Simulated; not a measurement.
**Energy ranking of LuBe₃ structures**

Theory: DFT PBE, scalar-relativistic, plane waves, PAW. Settings: cutoff 420 eV, Γ-centred meshes spaced at most about 0.3 Å⁻¹, and about 0.25 Å⁻¹ or finer for metals (2π included), Gaussian smearing. No spin polarisation.

The zero of energy is the elements' standard structures at the same level; no fitted shifts are applied.

These are static total energies at zero pressure. The comparison covers the computed candidates alone.

Invented guesses were relaxed alike, and ends that match in structure were merged. ΔE counts from the first row. Coordination counts all near atoms (those within 1.25 times the shortest distance at each site; a plus sign parts nearer from farther groups; a slash parts the counts of unlike sites). The ends were matched against large subsets of the Crystallography Open Database and the Materials Project, so a missing match doesn't prove that a structure is unreported.

| # | reached from | type and space group | atoms | Å³/atom | coordination | ΔE (meV/atom) | gap on mesh (eV) | in databases |
| --- | --- | --- | --- | --- | --- | --- | --- | --- |
| 1 | Co3Pt type (P6_3/mmc) | Ni3Sn (D0_19), P6_3/mmc (No. 194) | 8 | 13.7 | Lu 12, Be 6 | 0 | 0.00 | no match |
| 2 | GdMg3 type (Fm-3m) | BiF3 (D0_3), Fm-3m (No. 225) | 4 | 12.7 | Lu 8+6, Be 8+6 | 122 | 0.00 | no match |
| 3 | random cell | Cu3Au (L1_2), Pm-3m (No. 221) | 4 | 14.1 | Lu 12, Be 12 | 388 | 0.00 | no match |
| 4 | random cell | P-6m2 (No. 187) | 4 | 15.3 | Lu 12, Be 1/2 | 1022 | 0.00 | no match |

The lowest: Space group P6_3/mmc (No. 194), hexagonal, a = 5.904 Å, c = 3.623 Å. Around Lu lie 12 Be at 2.82–2.99 Å, 2 Lu at 3.62 Å and 6 Lu at 3.86 Å; around Be lie 6 Be at 2.15–2.20 Å and 4 Lu at 2.82–2.99 Å. Its energy over the elements is +0.03 eV/atom. The formation energy is too near zero to say whether this cell lies below the elements. An observed structure of this formula, if there is one, may be missing.

```
Lu Be
1.0
     5.90418    0.00000    0.00000
    -2.95209    5.11317    0.00000
     0.00000    0.00000    3.62286
Lu Be
2 6
Direct
  0.33333 0.66667 0.75000
  0.66667 0.33333 0.25000
  0.12153 0.24306 0.25000
  0.75694 0.87847 0.25000
  0.12153 0.87847 0.25000
  0.87847 0.75694 0.75000
  0.24306 0.12153 0.75000
  0.87847 0.12153 0.75000
```

The second: Space group Fm-3m (No. 225), cubic, a = 5.876 Å. Lu has 8 Be at 2.54 Å and 6 Be at 2.94 Å; Be on a site of symmetry m-3m is surrounded by 8 Be at 2.54 Å and 6 Lu at 2.94 Å; around Be on a site of symmetry -43m lie 4 Be at 2.54 Å, 4 Lu at 2.54 Å and 6 Be at 2.94 Å. Counting all near atoms, the first has Lu 12, Be 6 and the second has Lu 8+6, Be 8+6. Cells relaxed within their symmetry can be saddle points. Some structure types and database cells were kept out of the candidates from the start, so a known form may be missing.
